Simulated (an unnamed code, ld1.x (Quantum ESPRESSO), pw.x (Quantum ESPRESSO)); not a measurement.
**What a changed setting does to a pw.x run (fcc Al)**

Potential: norm-conserving RRKJ (Kleinman–Bylander form), ld1.x (Quantum ESPRESSO) 7.5, PBE; core [Ne], reference 3s2 3p0.5; waves: 3p (bound): rc 2.15 bohr; 3d channel at 0.15 Ry: rc 1.95 bohr; 3s (bound): rc 2.05 bohr; local part: the s channel; core correction: Bessel-smoothed model core inside 1.25 bohr.

The reference run (k-mesh 14³, cutoffs 50/200 Ry, Fermi–Dirac 0.01 Ry, mixing_beta 0.4, conv_thr 1e-9, no spin) gives -1.03 GPa at 16.527 Å³/atom, where all-electron LAPW gives -0.17 GPa. This run, with its own iteration cap, changes electron_maxstep to 4, a wrong or extreme entry chosen on purpose.

```
&control
  calculation='scf', prefix='x', pseudo_dir='./', outdir='./tmp', tstress=.true., disk_io='none'
/
&system
  ibrav=0, nat=1, ntyp=1, ecutwfc=50, ecutrho=200, nbnd=8,
  occupations='smearing', smearing='fd', degauss=0.01
/
&electrons
  conv_thr=1e-09, mixing_beta=0.4, electron_maxstep=4
/
ATOMIC_SPECIES
Al 1.0 Al.UPF
CELL_PARAMETERS angstrom
  0.00000000 2.02172157 2.02172157
  2.02172157 0.00000000 2.02172157
  2.02172157 2.02172157 0.00000000
ATOMIC_POSITIONS crystal
Al 0.0000 0.0000 0.0000
K_POINTS automatic
14 14 14 0 0 0
```

```bash
pw.x < Al.scf.in > Al.scf.out
```

**Question.** How does the run end?

**Answer.** It does not reach self-consistency within its iteration cap.

```
Message from routine setup:
     using ibrav=0 with symmetry is DISCOURAGED, use correct ibrav instead
     lattice parameter (alat)  =       5.4030  a.u.
     unit-cell volume          =     111.5297 (a.u.)^3
     number of electrons       =         3.00
     number of Kohn-Sham states=            8
     kinetic-energy cutoff     =      50.0000  Ry
     charge density cutoff     =     200.0000  Ry
     scf convergence threshold =      1.0E-09
     Exchange-correlation= PBE
     number of k points=   104  Fermi-Dirac smearing, width (Ry)=  0.0100
     iteration #  1     ecut=    50.00 Ry     beta= 0.40
     total energy              =     -10.20747853 Ry
     estimated scf accuracy    <       0.01385102 Ry
     iteration #  2     ecut=    50.00 Ry     beta= 0.40
     total energy              =     -10.20583518 Ry
     estimated scf accuracy    <       0.00454859 Ry
     iteration #  3     ecut=    50.00 Ry     beta= 0.40
     total energy              =     -10.20598589 Ry
     estimated scf accuracy    <       0.00000483 Ry
     iteration #  4     ecut=    50.00 Ry     beta= 0.40
     total energy              =     -10.20598862 Ry
     estimated scf accuracy    <       0.00000068 Ry
     convergence NOT achieved after   4 iterations: stopping
     Message from routine punch:
     Nothing written, as per user request (disk_io='none')
```

The run took about 6.2 s on one core of a shared host (Intel(R) Xeon(R) Platinum 8259CL CPU @ 2.50GHz, 96 threads, 755 GiB, load 80).
